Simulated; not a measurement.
## Zn₄SeO₃: competing structures

Computed with DFT PBE, scalar-relativistic, plane waves, PAW. All cells share a 420 eV cutoff and Γ-centred k meshes spaced at most about 0.3 Å⁻¹ (about 0.25 or finer for metals, 2π included). No spin polarisation.

Energies over the elements count from the elements' standard structures at the same level (O₂ as a molecule), with no fitted energy shifts.

Temperature and zero-point effects are left out. Larger cells and other orderings weren't all tried, so the list isn't exhaustive. For metals, differences of a few meV/atom aren't resolved. Kohn–Sham gaps at this level usually fall short of measured ones. The zero gap of P-43m, P3m1 at 14.7 Å³/atom may come from the functional, which often closes small gaps. The reference form of Se is held partly by dispersion forces, which this level lacks.

Invented guesses were relaxed alike, and ends that match in structure were merged. ΔE counts from the first row. Coordination counts O or Se atoms around Zn (for each partner element, those within 1.25 times its shortest distance or 1.15 times the sum of covalent radii, where it is the nearest in units of that sum or under 1.3). The ends were matched against large subsets of the Crystallography Open Database and the Materials Project, so a missing match doesn't prove that a structure is unreported.

```tsv
#	reached from	type and space group	atoms	Å³/atom	coordination	ΔE (meV/atom)	gap on mesh (eV)	in databases
1	a cell proposed by chemical analogy	P6_3mc (No. 186)	16	14.6	Zn 4	0	0.59	no match
2	a cell proposed by chemical analogy	I-42m (No. 121)	8	14.5	Zn 4	14	0.48	no match
3	Ga4BiAs3 type (P-43m)	P-43m (No. 215)	8	14.6	Zn 4	50	0.00	no match
4	InGa3N4 type (P3m1)	P3m1 (No. 156)	8	14.7	Zn 4	62	0.00	no match
5	a cell proposed by chemical analogy	P3m1 (No. 156)	8	14.7	Zn 4	67	0.00	no match
```

The lowest: Space group P6_3mc (No. 186), hexagonal, a = 6.936 Å, c = 5.606 Å. Zn on a site of symmetry 3m is surrounded by 3 O at 2.10 Å and 1 Se at 2.46 Å; Zn on a site of symmetry m is surrounded by 3 O at 2.00–2.02 Å and 1 Se at 2.39 Å; Se is surrounded by 4 Zn at 2.39–2.46 Å; O has 4 Zn at 2.00–2.10 Å. Its energy over the elements is −1.156 eV/atom. It lies below the elements, which doesn't yet make it stable against other compounds or structures. An observed structure of this formula, if there is one, may be missing.

```
Zn Se O
1.0
     6.93615    0.00000    0.00000
    -3.46808    6.00689    0.00000
     0.00000    0.00000    5.60618
Zn Se O
8 2 6
Direct
  0.33333 0.66667 0.44891
  0.29455 0.14728 0.35897
  0.85272 0.70545 0.35897
  0.85272 0.14728 0.35897
  0.66667 0.33333 0.94891
  0.14728 0.29455 0.85897
  0.70545 0.85272 0.85897
  0.14728 0.85272 0.85897
  0.66667 0.33333 0.51056
  0.33333 0.66667 0.01056
  0.16017 0.32033 0.50287
  0.16017 0.83983 0.50287
  0.67967 0.83983 0.50287
  0.32033 0.16017 0.00287
  0.83983 0.67967 0.00287
  0.83983 0.16017 0.00287
```

The second: Space group I-42m (No. 121), tetragonal, a = 4.933 Å, c = 9.552 Å. Around Zn lie 3 O at 2.02–2.05 Å and 1 Se at 2.39 Å; around Se lie 4 Zn at 2.39 Å; O on a site of symmetry -42m has 4 Zn at 2.02 Å; O on a site of symmetry -4 is surrounded by 4 Zn at 2.05 Å. Counting O or Se atoms around Zn, the first and the second both have Zn 4. Cells relaxed within their symmetry can be saddle points.

```
CELL_PARAMETERS angstrom
-2.46657 2.46657 4.77602
2.46657 -2.46657 4.77602
2.46657 2.46657 -4.77602
ATOMIC_POSITIONS crystal
Zn 0.14388 0.14388 0.56798
Zn 0.57591 0.57591 0.43202
Zn 0.42409 0.85612 0.00000
Zn 0.85612 0.42409 0.00000
Se 0.00000 0.00000 0.00000
O 0.50000 0.50000 0.00000
O 0.25000 0.75000 0.50000
O 0.75000 0.25000 0.50000
```

Some structure types and database cells were kept out of the candidates from the start, so a known form may be missing.
